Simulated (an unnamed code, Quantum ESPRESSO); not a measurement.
# SiC (Moissanite 3C): Raman and infrared activity, part 2 of 3

Aim: Raman and infrared lines of SiC (Moissanite 3C).

Quantum ESPRESSO 8.0 development, patched; DFT LDA, scalar-relativistic, plane waves, PseudoDojo norm-conserving pseudopotentials.

So far. Step 2 (A probe with smearing): A gap of 1.3 eV opens on this mesh, so the crystal is taken as an insulator; the start stands at -5.0 GPa. Step 4 (Self-consistent run for the response): The cell stands at -0.016 GPa, close enough for phonons. The relaxed cell has a = 4.325 Å (conventional setting).

**5. Zone-centre response**

At q = 0 one unit cell holds all displacements; symmetry groups them into irreducible representations that are solved one by one. The response to a field gives ε∞ and the Born charges, which polar modes need. Third-order response adds the Raman tensors.

Input file ph.in:

```
phonons
 &inputph
    prefix='x',
    outdir='./tmp',
    fildyn='g.dyn',
    tr2_ph=1.0d-18,
    epsil=.true.,
    lraman=.true.,
    elop=.true.,
 /
0.000000000000 0.000000000000 0.000000000000
```

Run with:

```sh
$ OMP_NUM_THREADS=1 mpirun -n 4 ph.x -nk 4 -in ph.in > ph.out
```

Output:

```text
[banners, grids, parts of the stress and lines that vanish by symmetry left out]
[banner, memory and clock lines left out]
Program PHONON v.8.0dev

     Dynamical matrices for q-points given in input
     (   1q-points):
       N         xq(1)         xq(2)         xq(3)
       1   0.000000000   0.000000000   0.000000000

     ./tmp/x.save/

     IMPORTANT: XC functional enforced from input :
     Exchange-correlation= PW
                           (   1   4   0   0   0   0   0)
     Any further DFT definition will be discarded
     Please, verify this is what you really want

     G-vector sticks info

     Reading collected, re-writing distributed wavefunctions in ./tmp/

     Number and degeneracy of irreps per q-point
       N         xq(1)         xq(2)         xq(3)   N irreps
       1   0.000000000   0.000000000   0.000000000       2
        3   3

     Calculation of q =    0.0000000   0.0000000   0.0000000

     phonons

     bravais-lattice index     =            0
     lattice parameter (alat)  =       5.7796  a.u.
     unit-cell volume          =     136.5110 (a.u.)^3
     number of atoms/cell      =            2
     number of atomic types    =            2
     kinetic-energy cut-off    =      82.0000  Ry
     charge density cut-off    =     328.0000  Ry
     convergence threshold     =      1.0E-18
     beta                      =       0.7000
     number of iterations used =            4
     Exchange-correlation= PW
                           (   1   4   0   0   0   0   0)

     celldm(1)=    5.77955  celldm(2)=    0.00000  celldm(3)=    0.00000
     celldm(4)=    0.00000  celldm(5)=    0.00000  celldm(6)=    0.00000

     crystal axes: (cart. coord. in units of alat)
               a(1) = ( -0.7071  0.0000  0.7071 )
               a(2) = (  0.0000  0.7071  0.7071 )
               a(3) = ( -0.7071  0.7071  0.0000 )

     reciprocal axes: (cart. coord. in units 2 pi/alat)
               b(1) = ( -0.7071 -0.7071  0.7071 )
               b(2) = (  0.7071  0.7071  0.7071 )
               b(3) = ( -0.7071  0.7071 -0.7071 )

     Atoms inside the unit cell:

     Cartesian axes

     site n.  atom      mass           positions (alat units)
        1  Si     28.0850   tau(    1) = (    0.00000    0.00000    0.00000  )
        2  C      12.0110   tau(    2) = (   -0.35355    0.35355    0.35355  )

     Computing dynamical matrix for
                    q = (   0.0000000   0.0000000   0.0000000 )

     25 Sym.Ops. (with q -> -q+G )

     G cutoff =  277.5253  (  13731 G-vectors)     FFT grid: ( 36, 36, 36)
     number of k points=    72
                       cart. coord. in units 2pi/alat
        k(    1) = (   0.0000000   0.0000000   0.0000000), wk =   0.0011574
        k(    2) = (  -0.0589256   0.0589256  -0.0589256), wk =   0.0092593
        k(    3) = (  -0.1178511   0.1178511  -0.1178511), wk =   0.0092593
        [... further k-points left out ...]

     PseudoPot. # 1 for Si read from file:
     ./pseudo/Si.upf
     Pseudo is Norm-conserving + core correction, Zval =  4.0

     PseudoPot. # 2 for C  read from file:
     ./pseudo/C.upf
     Pseudo is Norm-conserving + core correction, Zval =  4.0

     Mode symmetry, T_d (-43m)  point group:

     Electric field:
     Dielectric constant
     Born effective charges as d Force / d E
     Raman tensor
     Electro-optic tensor

     Atomic displacements:
     There are    2 irreducible representations

     Representation     1      3 modes -  To be done

     Representation     2      3 modes -  To be done

     Alpha used in Ewald sum =   2.8000

     Electric Fields Calculation

     The passes end when |ddv_scf|^2 is under  1.2E-19 (on this mesh; tr2_ph alone asks  1.0E-18)

      iter #   1   av.it.:   6.8
      thresh= 1.000E-02 alpha_mix =  0.700 |ddv_scf|^2 =  7.689E-08

      [... iterations left out ...]
      iter #   7   av.it.:  11.7
      thresh= 7.735E-10 alpha_mix =  0.700 |ddv_scf|^2 =  1.742E-20

     End of electric fields calculation

          Dielectric constant in cartesian axis

          (       6.878553481       0.000000000       0.000000000 )
          (      -0.000000000       6.878553481      -0.000000000 )
          (       0.000000000       0.000000000       6.878553481 )

          Effective charges (d Force / dE) in cartesian axis without acoustic sum rule applied (asr)

           atom    1  Si    Mean Z*:        2.72207
      Ex  (        2.72207        0.00000       -0.00000 )
      Ey  (        0.00000        2.72207       -0.00000 )
      Ez  (        0.00000        0.00000        2.72207 )
           atom    2  C     Mean Z*:       -2.72360
      Ex  (       -2.72360       -0.00000       -0.00000 )
      Ey  (       -0.00000       -2.72360       -0.00000 )
      Ez  (       -0.00000       -0.00000       -2.72360 )

          Effective charges Sum: Mean:       -0.00153
             -0.00153       -0.00000       -0.00000
             -0.00000       -0.00153       -0.00000
             -0.00000       -0.00000       -0.00153

          Effective charges (d Force / dE) in cartesian axis with asr applied:
           atom    1  Si    Mean Z*:        2.72283
      E*x (        2.72283        0.00000        0.00000 )
      E*y (        0.00000        2.72283        0.00000 )
      E*z (        0.00000        0.00000        2.72283 )
           atom    2  C     Mean Z*:       -2.72283
      E*x (       -2.72283       -0.00000       -0.00000 )
      E*y (       -0.00000       -2.72283       -0.00000 )
      E*z (       -0.00000       -0.00000       -2.72283 )

     Calling punch_plot_e
     Writing on file  drho

     Computing Pc [DH,Drho] |psi>

     Derivative coefficient:  0.001000    Threshold: 1.00E-12
     Message from routine dhdrhopsi:
     some bands at k + dk did not converge to eth_ns: the Raman tensors may be inaccurate, compare with a run at another eth_ns or dek
     Non-scf  u_k: avg # of iterations = 19.8
     Non-scf Du_k: avg # of iterations = 25.8

          Dielectric constant from finite-differences

          (       6.878394413      -0.000000000      -0.000000000 )
          (      -0.000000000       6.878394413       0.000000000 )
          (      -0.000000000       0.000000000       6.878394413 )

              Electro-optic tensor is defined as
            the derivative of the dielectric tensor
              with respect to one electric field
                 units are Rydberg a.u.

            to obtain the static chi^2 multiply by 1/2

            to convert to pm/Volt multiply per 2.7502

          Electro-optic tensor in cartesian axis:

          (      -0.000000000       0.000000000      -0.000000000 )
          (       0.000000000       0.000000000     -16.427826201 )
          (      -0.000000000     -16.427826201      -0.000000000 )

          (       0.000000000       0.000000000     -16.427826201 )
          (       0.000000000       0.000000000       0.000000000 )
          (     -16.427826201       0.000000000       0.000000000 )

          (      -0.000000000     -16.427826201      -0.000000000 )
          (     -16.427826201      -0.000000000       0.000000000 )
          (       0.000000000       0.000000000      -0.000000000 )

          Electro-optic tensor: contribution #   1

          (       0.000000000       0.000000000       0.000000000 )
          (       0.000000000       0.000000000     -16.379222758 )
          (       0.000000000     -16.379222758       0.000000000 )

          (       0.000000000      -0.000000000     -16.379222758 )
          (       0.000000000      -0.000000000       0.000000000 )
          (     -16.379222758      -0.000000000       0.000000000 )

          (      -0.000000000     -16.379222758      -0.000000000 )
          (     -16.379222758      -0.000000000      -0.000000000 )
          (      -0.000000000      -0.000000000      -0.000000000 )

          Electro-optic tensor: contribution #   2

          (       0.000000000      -0.000000000      -0.000000000 )
          (      -0.000000000      -0.000000000      -0.048603444 )
          (      -0.000000000      -0.048603444      -0.000000000 )

          (       0.000000000      -0.000000000      -0.048603444 )
          (       0.000000000      -0.000000000       0.000000000 )
          (      -0.048603444      -0.000000000       0.000000000 )

          (      -0.000000000      -0.048603444      -0.000000000 )
          (      -0.048603444      -0.000000000       0.000000000 )
          (      -0.000000000       0.000000000      -0.000000000 )

     Computing Second order response

      iter #   1   av.it.:   9.9
      thresh= 1.000E-02 alpha_mix =  0.700 |ddv_scf|^2 =  7.794E-07

      [... iterations left out ...]
      iter #  11   av.it.:  12.7
      thresh= 1.771E-11 alpha_mix =  0.700 |ddv_scf|^2 =  3.193E-22

          Raman tensor (au^-1) in cartesian axis

           atom      1
          (      -0.000000000       0.000000000       0.000000000 )
          (      -0.000000000      -0.000000000       0.645652050 )
          (      -0.000000000       0.645652050      -0.000000000 )

          (      -0.000000000       0.000000000       0.645652050 )
          (      -0.000000000      -0.000000000      -0.000000000 )
          (       0.645652050       0.000000000      -0.000000000 )

          (       0.000000000       0.645652050       0.000000000 )
          (       0.645652050      -0.000000000       0.000000000 )
          (       0.000000000       0.000000000       0.000000000 )

           atom      2
          (       0.000000000       0.000000000       0.000000000 )
          (       0.000000000      -0.000000000      -0.645490652 )
          (       0.000000000      -0.645490652      -0.000000000 )

          (       0.000000000      -0.000000000      -0.645490652 )
          (       0.000000000       0.000000000       0.000000000 )
          (      -0.645490652      -0.000000000      -0.000000000 )

          (       0.000000000      -0.645490652       0.000000000 )
          (      -0.645490652       0.000000000       0.000000000 )
          (       0.000000000      -0.000000000      -0.000000000 )

     Raman tensor (A^2)

     atom #    1    pol.  1
     -0.262854456981E-15      0.939891993584E-16      0.748760582645E-16
     -0.328173944699E-15     -0.955657054698E-17      0.196407744039E+01
     -0.955657054698E-17      0.196407744039E+01     -0.685017601039E-15
     atom #    1    pol.  2
     -0.347287085793E-15      0.347287085793E-15      0.196407744039E+01
     -0.665904459945E-15     -0.955657054698E-17     -0.159308687076E-15
[...]
atom #    1    pol.  3
[...]
atom #    2    pol.  1
[...]
atom #    2    pol.  2
[...]
atom #    2    pol.  3
[...]
0.777501712017E-15     -0.270905939148E-15     -0.668245760976E-16

     Representation #   1 modes #   1   2   3

     Self-consistent Calculation

     The passes end when |ddv_scf|^2 is under  1.2E-19 (on this mesh; tr2_ph alone asks  1.0E-18)

      iter #   1   av.it.:   7.5
      thresh= 1.000E-02 alpha_mix =  0.700 |ddv_scf|^2 =  2.144E-07

      [... iterations left out ...]
      iter #   8   av.it.:  11.6
      thresh= 4.402E-11 alpha_mix =  0.700 |ddv_scf|^2 =  5.356E-21

     End of self-consistent calculation

     Convergence has been achieved

     Representation #   2 modes #   4   5   6

     Self-consistent Calculation

     The passes end when |ddv_scf|^2 is under  1.2E-19 (on this mesh; tr2_ph alone asks  1.0E-18)

      iter #   1   av.it.:   5.9
      thresh= 1.000E-02 alpha_mix =  0.700 |ddv_scf|^2 =  6.229E-09

      [... iterations left out ...]
      iter #   8   av.it.:  11.3
      thresh= 3.949E-11 alpha_mix =  0.700 |ddv_scf|^2 =  1.828E-21

     End of self-consistent calculation

     Convergence has been achieved

     Number of q in the star =    1
     List of q in the star:
          1   0.000000000   0.000000000   0.000000000

          Dielectric constant in cartesian axis

          (       6.878553481       0.000000000       0.000000000 )
          (      -0.000000000       6.878553481      -0.000000000 )
          (       0.000000000       0.000000000       6.878553481 )

          Effective charges (d Force / dE) in cartesian axis without acoustic sum rule applied (asr)

           atom    1  Si    Mean Z*:        2.72207
      Ex  (        2.72207        0.00000       -0.00000 )
      Ey  (        0.00000        2.72207       -0.00000 )
      Ez  (        0.00000        0.00000        2.72207 )
           atom    2  C     Mean Z*:       -2.72360
      Ex  (       -2.72360       -0.00000       -0.00000 )
      Ey  (       -0.00000       -2.72360       -0.00000 )
      Ez  (       -0.00000       -0.00000       -2.72360 )

          Effective charges Sum: Mean:       -0.00153
             -0.00153       -0.00000       -0.00000
             -0.00000       -0.00153       -0.00000
             -0.00000       -0.00000       -0.00153

          Effective charges (d Force / dE) in cartesian axis with asr applied:
           atom    1  Si    Mean Z*:        2.72283
      E*x (        2.72283        0.00000        0.00000 )
      E*y (        0.00000        2.72283        0.00000 )
      E*z (        0.00000        0.00000        2.72283 )
           atom    2  C     Mean Z*:       -2.72283
      E*x (       -2.72283       -0.00000       -0.00000 )
      E*y (       -0.00000       -2.72283       -0.00000 )
      E*z (       -0.00000       -0.00000       -2.72283 )

     Diagonalizing the dynamical matrix

     q = (    0.000000000   0.000000000   0.000000000 )

 **************************************************************************
     freq (    1) =      -0.032363 [THz] =      -1.079511 [cm-1]
     freq (    2) =      -0.032363 [THz] =      -1.079511 [cm-1]
     freq (    3) =      -0.032363 [THz] =      -1.079511 [cm-1]
     freq (    4) =      23.933127 [THz] =     798.323193 [cm-1]
     freq (    5) =      23.933127 [THz] =     798.323193 [cm-1]
     freq (    6) =      23.933127 [THz] =     798.323193 [cm-1]
 **************************************************************************

     Mode symmetry, T_d (-43m)  point group:

     freq (   1-   3) =         -1.1  [cm-1]   --> T_2  G_15 P_4   I+R
     freq (   4-   6) =        798.3  [cm-1]   --> T_2  G_15 P_4   I+R
```

This step gave:

| Property | Result |
| --- | --- |
| miss of the charge sum rule | 0.001530 e |
| largest acoustic frequency at the zone centre before the sum rule | -1.08 cm⁻¹ |
| highest optical zone-centre mode (no LO-TO term) | 798.3 cm⁻¹ |
| lowest optical zone-centre mode | 798.3 cm⁻¹ |
| mean high-frequency dielectric constant | 6.879 |
| largest Born charge in size (third of the trace) | 2.724 e |

Born charge (rows field, columns displacement), before the sum rule (e), principal values of the symmetric part by kind of site:

| atom | atoms with these values | low | middle | high | mean |
| --- | --- | --- | --- | --- | --- |
| Si1 | 1 | 2.72 | 2.72 | 2.72 | 2.72 |
| C2 | 1 | -2.72 | -2.72 | -2.72 | -2.72 |

In full for Si1:

```
2.72 0.00 0.00
0.00 2.72 0.00
0.00 0.00 2.72
```

High-frequency dielectric tensor:

```
6.88 0.00 0.00
0.00 6.88 0.00
0.00 0.00 6.88
```

The acoustic modes at Γ come out as far as 1.1 cm⁻¹ from zero, where they should vanish, a small numerical error; the Born charges miss their sum rule by 0.0015 e, which is good.

**6. Modes with the sum rule**

A rigid shift of the crystal must cost nothing, but grids and finite bases break this; the acoustic sum rule is imposed before the matrix is diagonalised again. With Born charges the intensities follow, and the static dielectric tensor.

Input file dynmat.in:

```
 &input
    fildyn='g.dyn',
    asr='simple',
    fileig='dynmat.eig',
    lperm=.true.,
 /
```

Run with:

```sh
$ dynmat.x -in dynmat.in > dynmat.out
```

Output:

```text
[banner, memory and clock lines left out]
Program DYNMAT v.8.0dev

     Reading Dynamical Matrix from file g.dyn
     ...Force constants read
     ...epsilon and Z* read
     ...Raman cross sections read
     A direction for q was not specified:TO-LO splitting will be absent

     Polarizability (A^3 units)
     multiply by 0.337893 for Clausius-Mossotti correction (not under assume_isolated = 'mt')
         9.463062   -0.000000    0.000000
         0.000000    9.463062    0.000000
         0.000000   -0.000000    9.463062

     IR activities are in (D/A)^2/amu units
     Raman activities are in A^4/amu units
     multiply Raman by 0.013035 for Clausius-Mossotti correction (not under assume_isolated = 'mt')

# mode   [cm-1]    [THz]      IR          Raman   depol.fact
    1     -0.00   -0.0000    0.0000         0.0000    0.7500
    2      0.00    0.0000    0.0000         0.0000    0.7500
    3      0.00    0.0000    0.0000         0.0000    0.7500
    4    798.33   23.9332   20.3309         9.6257    0.7500
    5    798.33   23.9332   20.3309         9.6257    0.7500
    6    798.33   23.9332   20.3309         9.6257    0.7500

Electronic dielectric permittivity tensor (relative, adimensional)
         6.878553   -0.000000    0.000000
         0.000000    6.878553    0.000000
         0.000000   -0.000000    6.878553

 ... with zone-center polar mode contributions
        10.241965    0.000000   -0.000000
         0.000000   10.241965    0.000000
        -0.000000    0.000000   10.241965
```

Read from the output:

```yaml
mean_static_dielectric_constant: 10.24
```

Unit eigenvectors of the mass-weighted matrix after the sum rule; no LO-TO term. Modes at Γ, with each element's share of the kinetic energy:

| mode | frequency (cm⁻¹) | symmetry | Si % | C % |
| --- | --- | --- | --- | --- |
| 1 | 0.0 | acoustic | 70 | 30 |
| 2 | 0.0 | acoustic | 70 | 30 |
| 3 | 0.0 | acoustic | 70 | 30 |
| 4 | 798.3 | T2 | 30 | 70 |
| 5 | 798.3 | T2 | 30 | 70 |
| 6 | 798.3 | T2 | 30 | 70 |

Displacements in mode 6 (798.3 cm⁻¹), the largest set to 1:
```
Si1  0.00  0.00 -0.43
C2   0.00  0.00  1.00
```

Degenerate modes summed, no LO-TO term. Infrared lines, with heights relative to the strongest:

| position (cm⁻¹) | lines merged | label | IR intensity, relative |
| --- | --- | --- | --- |
| 798 | 3 | T2 | 100 |

Degenerate modes summed. Raman lines, with heights relative to the strongest:

```csv
position (cm⁻¹),lines merged,label,"Raman activity, relative"
798,3,T2,100
```

Static dielectric tensor (ions relaxed, fixed cell):

```
10.24  0.00  0.00
 0.00 10.24  0.00
 0.00  0.00 10.24
```

The rule moves no optical mode by more than 0.1 cm⁻¹.

**7. Sum rules set otherwise: a sum rule for molecules or wires on a crystal**

This rule also removes rotations, which suits molecules and not a crystal; it is tried to see the harm.

Input file dynmat.in:

```
 &input
    fildyn='g.dyn',
    asr='zero-dim',
    fileig='dynmat.eig',
    lperm=.true.,
 /
```

Run with:

```sh
$ dynmat.x -in dynmat.in > dynmat.out
```

Output:

```text
[banner, memory and clock lines left out]
Program DYNMAT v.8.0dev

     Reading Dynamical Matrix from file g.dyn
     ...Force constants read
     ...epsilon and Z* read
     ...Raman cross sections read
     Warning: this looks like a crystal, not a molecule in a box: use asr = 'crystal'
     Acoustic Sum Rule: || Z*(ASR) - Z*(orig)|| =    1.873527E-03
     Acoustic Sum Rule: ||dyn(ASR) - dyn(orig)||=    1.147831E+00
     Message from routine dynmat:
     WARNING: the charges keep any dipole. Ignore the strengths of the modes set to zero; with q typed a rigid rotation may get a frequency
     A direction for q was not specified:TO-LO splitting will be absent

     Polarizability (A^3 units)
     multiply by 0.337893 for Clausius-Mossotti correction (not under assume_isolated = 'mt')
         9.463062   -0.000000    0.000000
         0.000000    9.463062    0.000000
         0.000000   -0.000000    9.463062

     IR activities are in (D/A)^2/amu units
     Raman activities are in A^4/amu units
     multiply Raman by 0.013035 for Clausius-Mossotti correction (not under assume_isolated = 'mt')

# mode   [cm-1]    [THz]      IR          Raman   depol.fact
    1     -0.00   -0.0000    2.6017         1.2323    0.7500
    2     -0.00   -0.0000    2.2928         1.0862    0.7500
    3      0.00    0.0000    1.4239         0.6743    0.7500
    4      0.00    0.0000   15.9290         7.5408    0.7500
    5      0.00    0.0000   18.4144         8.7178    0.7500
    6    798.32   23.9332   20.3309         9.6257    0.7500

Electronic dielectric permittivity tensor (relative, adimensional)
         6.878553   -0.000000    0.000000
         0.000000    6.878553    0.000000
         0.000000   -0.000000    6.878553

 ... with zone-center polar mode contributions
         7.999693   -1.121140   -1.121140
        -1.121140    7.999693    1.121140
        -1.121140    1.121140    7.999693
```

The run ended normally, but on settings that are not sound.

The fault: a sum rule for molecules or wires on a crystal; 2 optical modes are projected out to zero frequency, as if they were rotations, and the static dielectric tensor is spoilt.

For a crystal the rule has to be 'simple' or 'crystal'.

Zone-centre frequencies as printed; negative means imaginary. Modes:

| mode | frequency (cm⁻¹) |
| --- | --- |
| 1 | 0 |
| 2 | 0 |
| 3 | 0 |
| 4 | 0 |
| 5 | 0 |
| 6 | 798.3 |

[end of part 2 of 3]

[Host names and launcher messages were left out of these logs when they were recorded.]

[Logs are printed without paths, hosts, clocks, repeated set-up lines and the standing remarks that a program may print on its own settings, such as how far it seeks lower states.]

[Hosts, paths, dates, database ids (printed as entryN), source tags and the programs' standing remarks are cut or masked in the printed files.]
